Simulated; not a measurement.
# Relaxing cadmium (diamond)

Level of theory: DFT, PBEsol, plane waves (420 eV) with PAW, scalar-relativistic. (PAW data from PBE, frozen cores regenerated.)

k-point mesh 9×9×9, Fermi-Dirac smearing 0.1 eV, no spin polarisation. Cell and atoms relax.

Starting structure:

```
Cd
1.0
     0.00000    3.07726    3.07726
     3.07726    0.00000    3.07726
     3.07726    3.07726    0.00000
Cd
2
Direct
  0.12500 0.12500 0.12500
  0.87500 0.87500 0.87500
```

What cell does the relaxation end in?

Fd-3m with a = 6.442 Å; 33.41 Å³ per atom against 29.14 at the start (14.7 %).

How much energy does the relaxation gain?

54.9 meV per atom.

The PBEsol relaxation behind this (2 atoms in its input) took 4.4 s of wall time on 2 threads (processor not recorded). The program was a development build.
